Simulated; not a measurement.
Polymorphs and borrowed structures of HfHgBr₆

HfHgBr₆ was placed in 8 structures, borrowed from other compounds or built from prototypes, and relaxed with PBEsol and then r2SCAN+rVV10, symmetry kept. Energies are static, from a final single point; gaps are the least over its mesh and special points. Computed values alone, no measurements; non-magnetic cells, some hypothetical.

```
                 start  ends in  volume (Å³/atom)  energy, r2SCAN+rVV10 (meV/atom)  gap, r2SCAN+rVV10 (eV)    shaken (PBEsol)
  KCrF6 type (No. 148)      R-3             32.95                               20                    2.60  returns (8 atoms)
 MgZrF6 type (No. 225)    Fm-3m             38.85                              177                    1.02      falls 127 meV
 BaTiF6 type (No. 166)     R-3m             27.84                              947                   metal      falls 833 meV
 MgTiF6 type (No. 148)      R-3             29.31                                0                    1.86  returns (8 atoms)
  LaYMg6 type (No. 38)     Amm2             28.06                              146                    1.11      falls 103 meV
 ZrCrF6 type (No. 139)    Fm-3m             38.81                              177                    1.03      falls 171 meV
TiAlNi6 type (No. 123)   P4/mmm             26.81                              875                   metal         not tested
 LaAlH6 type (No. 166)     R-3m             27.85                              947                   metal      falls 879 meV
```
Energies count from the lowest cell; the last column tells what a randomly displaced small cell does when relaxed without symmetry, which tests only the distortions that fit it.

Of the symmetric cells the lowest is the one started from MgTiF6 type (No. 148), which ends in R-3 (No. 148), 20 meV an atom below the next (KCrF6 type (No. 148)). PBEsol's relaxations put the cell from KCrF6 type (No. 148) lowest instead. With PBEsol alone and the shaken cells counted, the lowest of the cells computed is the shaken one from ZrCrF6 type (No. 139) (P1), about 34 meV an atom below the lowest symmetric cell, that from KCrF6 type (No. 148). Other structures, not tried here, could lie lower.

The start from MgZrF6 type (No. 225) relaxes into the same structure as ZrCrF6 type (No. 139). The start from LaAlH6 type (No. 166) relaxes into the same structure as BaTiF6 type (No. 166). The cells shaken are PBEsol's, whose volumes can differ from those tabled by ten per cent. The falls are PBEsol's, in meV an atom on the shaken cell's own mesh; a cell that falls isn't a minimum, and its place in the table may change once it distorts.

The cells in order of energy (the first three):
- MgTiF6 type (No. 148): R-3, 29.31 Å³ an atom. Around Hf lie 6 Br at 2.61 Å; around Hg lie 6 Br at 2.82 Å; around Br lie 1 Hf at 2.61 Å and 1 Hg at 2.82 Å.
- KCrF6 type (No. 148): R-3, 32.95 Å³ an atom. Hf is surrounded by 6 Br at 2.62 Å; Hg is surrounded by 6 Br at 2.82 Å; Br is surrounded by 1 Hf at 2.62 Å and 1 Hg at 2.82 Å.
- LaYMg6 type (No. 38): Amm2, 28.06 Å³ an atom. Hf has 8 Br at 2.65–3.18 Å; Hg has 6 Br at 2.75–2.88 Å; Br has 2 Hf at 2.73 Å; Br has 2 Hf at 2.65 Å; Br has 2 Hg at 2.88 Å and 1 Hf at 3.18 Å; Br has 2 Hg at 2.75 Å.

The lowest symmetric cell:
```xyz
8
Lattice="3.3281 1.9215 6.1106 -3.3281 1.9215 6.1106 0.0000 -3.8429 6.1106" Properties=species:S:1:pos:R:3 pbc="T T T"
Hf    0.0000    0.0000    9.1658
Hg    0.0000    0.0000    0.0000
Br   -1.1574    1.8121   10.6428
Br    2.1480    0.0963   10.6428
Br    0.9906    1.9084    7.6889
Br   -2.1480   -0.0963    7.6889
Br    1.1574   -1.8121    7.6889
Br   -0.9906   -1.9084   10.6428
```

Spin-orbit coupling is left out; in compounds of Pb, Bi, Tl or Hg it can lower a gap by up to about 1 eV, split its edges or invert the bands.

For some runs the program warns that the potential is rough where the density is thin, which bears on the empty states there.

Wall times with 8 atoms in the input: r2SCAN+rVV10 single point (8 runs), 19 to 37 s each; r2SCAN+rVV10 relaxation (8 runs), 39 s to 4.1 min each; PBEsol relaxation (15 runs), 16 s to 14 min each. They ran on 4 threads of various Arm Neoverse processors. Launch command: `dft run input.yaml --threads 4 --pin off --max-ram 4608MiB --backend cpu --events-out ev --progress --plain --runs-dir out`. The times give a sense of scale, and aren't a controlled comparison. The hosts were shared with other jobs. The program was a development build.
